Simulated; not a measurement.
**Kick test of a cell of Zr3TiGe8**

The cell was found from a structure generator's guess, not taken from experiment.

All numbers below come from an electronic-structure code, DFT PBE, scalar-relativistic, plane waves, PAW. Plane waves to 420 eV, a k mesh through Γ of 8×8×4 on the computed 12-atom cell and Gaussian smearing (0.10 eV); no spin polarisation.

The cell below (12 atoms, space group C222 (No. 21)) is relaxed within its symmetry.

```
CELL_PARAMETERS angstrom
2.61475 -4.57589 0.00000
2.61475 4.57589 0.00000
0.00000 0.00000 8.93989
ATOMIC_POSITIONS crystal
Zr 0.50000 0.50000 0.50000
Zr 0.00000 0.50000 0.24853
Zr 0.50000 0.00000 0.75147
Ti 0.00000 0.00000 0.00000
Ge 0.50000 0.50000 0.84069
Ge 0.00000 0.00000 0.33247
Ge 0.00000 0.50000 0.91644
Ge 0.50000 0.00000 0.41158
Ge 0.00000 0.50000 0.58842
Ge 0.50000 0.00000 0.08356
Ge 0.50000 0.50000 0.15931
Ge 0.00000 0.00000 0.66753
```

For the test it was strained at random (σ = 1.5 % a component), the atoms were moved at random (σ = 0.15 Å), and all was relaxed again on a coarse 6×6×4 mesh (in the run’s order of axes) with 0.20 eV smearing, with no symmetry imposed.

Question: What happens?

Answer: It returns, within 1 meV/atom of the unmoved cell on that mesh and with the same symmetry when read at 0.1 Å (C2 at 0.01 Å, so small strains and shifts remain). So it is stable against the distortions that fit this cell and that this random move excites. Modes that don't fit the cell aren't tested.

Wall-clock times with 12 atoms in the input, where recorded: PBE single point, 11 s; PBE cell relaxation (2 runs), 2.4 to 2.9 min each. They ran on 4 threads of Intel Xeon 6975P-C (Granite Rapids). Launch command: `dft run input.yaml --threads 4 --pin off --max-ram 8192MiB --backend cpu --events-out ev --progress --plain --runs-dir out`. The times give a sense of scale, and aren't a controlled comparison. The hosts were shared with other jobs. The program was a development build.
